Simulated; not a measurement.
TeO$_{2}$, fluorite type; equations of state without spin from built-in PAW hard set, 700 eV.

PBE (k-mesh 18³, smearing 0.061 eV) gives V₀ = 13.017 Å³/atom and B₀ = 161 GPa.

**Question.** What does r²SCAN give (700 eV, k-mesh 11³, smearing 0.1 eV)?

**Answer.** V₀ = 12.656 Å³/atom (-2.8 %) and B₀ = 181 GPa (+12 %).

This cubic structure is a model: it isn't the usual form of the substance at ambient conditions, and such phases are metastable or hypothetical. Potentials made with PBE were used with another functional (at least in: built-in PAW hard set, 700 eV (r²SCAN)).
